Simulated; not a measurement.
# KZnP, a known structure type with other elements, at an estimated volume

```
CELL_PARAMETERS angstrom
4.10493 0.00000 0.00000
-2.05246 3.55497 0.00000
0.00000 0.00000 9.93140
ATOMIC_POSITIONS crystal
K 0.00000 0.00000 0.00000
K 0.00000 0.00000 0.50000
Zn 0.33330 0.66670 0.75000
Zn 0.66660 0.33330 0.25000
P 0.33330 0.66670 0.25000
P 0.66660 0.33330 0.75000
```

Single point with PBE, no spin polarisation. Cutoff 420 eV, PAW datasets, 7×7×3 Γ-centred k mesh, fermi-dirac filling (width 0.1 eV).

Stress: The pressure is 0.7 GPa (compression positive), so with the atoms held at these fractions the cell would first expand. The principal stresses 0.2, 0.2, 1.7 GPa differ, so its shape would change too.
Formation energy: -0.48 eV an atom against the elements' usual phases (free molecules for gases, crystals otherwise, with no correction for O₂ or N₂), so it is bound against them; other compounds may still compete. Relaxing would lower it.
Charges: Bader charges in e: K +0.74, Zn +0.39, P -1.14. In the mean K gives up most and P takes most.
Electronic structure: The gap is 1.00 eV, direct at the points sampled.

Origin: a known structure type with other elements, at an estimated volume, so it need not be a known compound.

Time and hardware: the run behind this (6 atoms in its input) took 51 s of wall time on one thread (processor not recorded). The program was a development build.
